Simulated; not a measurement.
Level of theory: DFT PBE, scalar-relativistic, plane waves, PAW. All cells share a 420 eV cutoff and Γ-centred k meshes spaced at most about 0.3 Å⁻¹ (about 0.25 or finer for metals, 2π included). No spin polarisation in the final relaxations.

Temperature and zero-point effects are left out.

Two forms of ZrGe5 were relaxed alike.

A.

```
Zr Ge
1.0
     5.33613    0.00000    0.00000
    -2.66806    4.62122    0.00000
     0.00000    0.00000    4.95174
Zr Ge
1 5
Direct
  0.00000 0.00000 0.00000
  0.50000 0.00000 0.50000
  0.50000 0.50000 0.50000
  0.00000 0.50000 0.50000
  0.33333 0.66667 0.00000
  0.66667 0.33333 0.00000
```

B.

```
Zr Ge
1.0
     0.00000    3.84861    3.84861
     3.84861    0.00000    3.84861
     3.84861    3.84861    0.00000
Zr Ge
1 5
Direct
  0.00000 0.00000 0.00000
  0.37571 0.37571 0.87286
  0.37571 0.87286 0.37571
  0.87286 0.37571 0.37571
  0.37571 0.37571 0.37571
  0.75000 0.75000 0.75000
```

Question: Which would you expect to be lower, and how large is the difference?

Answer: B is lower, by 176 meV/atom. A has the CaCu5 type, space group P6/mmm (No. 191), 20.4 Å³/atom and no gap on its mesh; B has space group F-43m (No. 216), 19.0 Å³/atom and no gap. Counting Ge atoms around Zr (those within 1.25 times the shortest such distance or 1.15 times the sum of covalent radii, 1.27 where that leaves under three; a plus sign parts nearer from farther groups), A has Zr 6+12 and B has Zr 16. The denser one is the lower, and pressure would at first widen the difference. Even the lower one lies +0.13 eV/atom against the reference forms of the elements (uncorrected), so neither is stable at this level. In A, around Zr lie 6 Ge at 3.08 Å and 12 Ge at 3.64 Å; Ge on a site of symmetry mmm is surrounded by 4 Ge at 2.67 Å and 4 Ge at 2.92 Å; around Ge on a site of symmetry -6m2 lie 9 Ge at 2.92–3.08 Å and 3 Zr at 3.08 Å. In B, Zr has 16 Ge at 3.19–3.33 Å; around Ge on a site of symmetry 3m lie 6 Ge at 2.71–2.74 Å, 3 Ge at 3.19 Å and 3 Zr at 3.19 Å; Ge on a site of symmetry -43m is surrounded by 12 Ge at 3.19 Å and 4 Zr at 3.33 Å. Both come from invented guesses. A third cell relaxed alike, in P-62m, lies 143 meV/atom below the lower of the two.

Cells relaxed within their symmetry can be saddle points.

Timing: 3 of the runs behind this (PBE cell relaxation; inputs of 6 atoms) needed 78 s to 5.5 min of wall time each, on one thread of Arm Neoverse V1. Launch command: `dft run input.yaml --threads 1 --pin off --max-ram 2560MiB --backend cpu --events-out ev --progress --plain --runs-dir out`. The hosts were shared, and the program was a development build.
